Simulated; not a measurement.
Level of theory: DFT PBE, scalar-relativistic, plane waves, PAW. Settings of the last relaxation (6-atom cell): 420 eV, 12×12×6 k points, Gaussian smearing of 0.10 eV, no spin polarisation.

Energies over the elements count from the elements' standard structures at the same level, with no fitted energy shifts. The references include crystalline Hg.

Problem. Propose a candidate for a hexagonal metal made of Hg and Na, with a formation energy near −0.19 eV/atom and about 29 Å³ per atom, in a cell of 6 atoms.

Solution. Na2Hg, space group P6_3/mmc (No. 194). Na on a site of symmetry -6m2 is surrounded by 3 Hg at 3.13 Å, 2 Hg at 3.38 Å and 6 Na at 3.55 Å; Na on a site of symmetry -3m is surrounded by 8 Na at 3.38–3.55 Å and 6 Hg at 3.55 Å; Hg has 3 Na at 3.13 Å and 8 Na at 3.38–3.55 Å.

```cif
data_structure
_symmetry_space_group_name_H-M 'P6_3/mmc'
_symmetry_Int_Tables_number 194
_cell_length_a 5.4150
_cell_length_b 5.4150
_cell_length_c 6.7686
_cell_angle_alpha 90.000
_cell_angle_beta 90.000
_cell_angle_gamma 120.000
_cell_volume 171.88
loop_
_atom_site_label
_atom_site_type_symbol
_atom_site_symmetry_multiplicity
_atom_site_Wyckoff_symbol
_atom_site_fract_x
_atom_site_fract_y
_atom_site_fract_z
_atom_site_occupancy
Na1 Na 2 c 0.33333 0.66667 0.25000 1
Na2 Na 2 a 0.00000 0.00000 0.00000 1
Hg1 Hg 2 d 0.33333 0.66667 0.75000 1
```

| Quantity | Value |
| --- | --- |
| Volume per atom | 28.65 Å³ |
| Density | 4.76 g/cm³ |
| Energy over the elements | −0.19 eV/atom |
| Gap on the 12×12×6 mesh of the 6-atom cell | 0 eV (a metal) |

The structure comes from a generated guess, relaxed at this level; another structure or a mixture of phases may lie lower. The answer needn't be unique; the calculation gave this one.

These runs have no spin–orbit coupling, which can matter for Hg. Symmetry constrained the relaxation, so the result can be a saddle point.

Wall times with 6 atoms in the input, where recorded: PBE single point, 1.6 s; PBE cell relaxation (2 runs), 19 to 36 s each. They ran on one thread of AMD EPYC 9R45 (Zen 5). Launch command: `dft run input.yaml --threads 1 --pin off --max-ram 2560MiB --backend cpu --events-out ev --progress --plain --runs-dir out`. This isn't a like-for-like benchmark. The hosts were shared with other jobs. The program was a development build.
